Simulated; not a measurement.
All numbers below come from an electronic-structure code, DFT PBE, scalar-relativistic, plane waves, PAW. Settings: cutoff 420 eV, Γ-centred meshes spaced at most about 0.3 Å⁻¹, and about 0.25 Å⁻¹ or finer for metals (2π included), Gaussian smearing. Spin is collinear in cells that carry moments; the others ran without spin or lost their moments.

All energies are static (0 K, no zero-point motion).

Compare these two cells of ZnPd4F3, each relaxed at this level.

1. (no moments)

```xyz
8
Lattice="3.2115 -6.2836 0.0000 3.2115 6.2836 0.0000 0.0000 0.0000 2.9702" Properties=species:S:1:pos:R:3 pbc="T T T"
Zn    0.0000    0.0000    1.4851
Pd    1.4010   -1.5045    0.0000
Pd    5.0219   -1.5045    0.0000
Pd    1.4010    1.5045    0.0000
Pd    5.0219    1.5045    0.0000
F     3.2115    2.9118    0.0000
F     3.2115   -2.9118    0.0000
F     3.2115    0.0000    0.0000
```

2. (parallel moments up to 0.8 μB)

```xyz
8
Lattice="2.8588 0.0000 0.0000 -1.4294 2.4758 0.0000 0.0000 0.0000 15.1160" Properties=species:S:1:pos:R:3 pbc="T T T"
Zn    0.0000    0.0000    0.0000
Pd    0.0000    1.6505   13.1245
Pd    1.4294    0.8253    1.9915
Pd    0.0000    1.6505    5.7116
Pd    1.4294    0.8253    9.4044
F     0.0000    0.0000    7.5580
F     0.0000    0.0000    3.8462
F     0.0000    0.0000   11.2697
```

Question: Which is lower in energy, and by how much?

Answer: Cell 1 is lower, by 44 meV/atom. Cell 1 has space group Cmmm (No. 65), 15.0 Å³/atom and no gap on its mesh; cell 2 has space group P-3m1 (No. 164), 13.4 Å³/atom and no gap. Counting F atoms around Pd and Zn (those within 1.25 times the shortest such distance or 1.15 times the sum of covalent radii; a plus sign parts nearer from farther groups; the shortest distance is added where it is long for a bond; a slash parts the counts of unlike sites), cell 1 has Zn 8 from 3.5 Å, Pd 3 and cell 2 has Zn 2+12 from 3.8 Å, Pd 3 from 2.5 Å/6 from 2.5 Å. Their magnetic states differ too. The lower one is the more open, so pressure narrows the difference. In cell 1, Zn has 8 Pd at 2.54 Å and 2 Zn at 2.97 Å; Pd has 3 F at 2.29–2.35 Å and 2 Zn at 2.54 Å; F on a site of symmetry m2m is surrounded by 4 Pd at 2.29–2.33 Å; 1 more site not described. In cell 2, around Zn lie 6 Pd at 2.59 Å and 6 Zn at 2.86 Å; around Pd on its first site lie 3 F at 2.48 Å, 3 Zn at 2.59 Å and 6 Pd at 2.86 Å; F on a site of symmetry -3m has 6 Pd at 2.48 Å and 6 F at 2.86 Å; 2 more sites not described. Both come from invented guesses.

In Cmmm an odd number of electrons in the primitive cell allows no gap without spin; a larger cell or a magnetic state could open one. A magnetic state wasn't ruled out in cells without spin, among them Cmmm. Another magnetic order may lie lower. Cells relaxed within their symmetry can be saddle points.
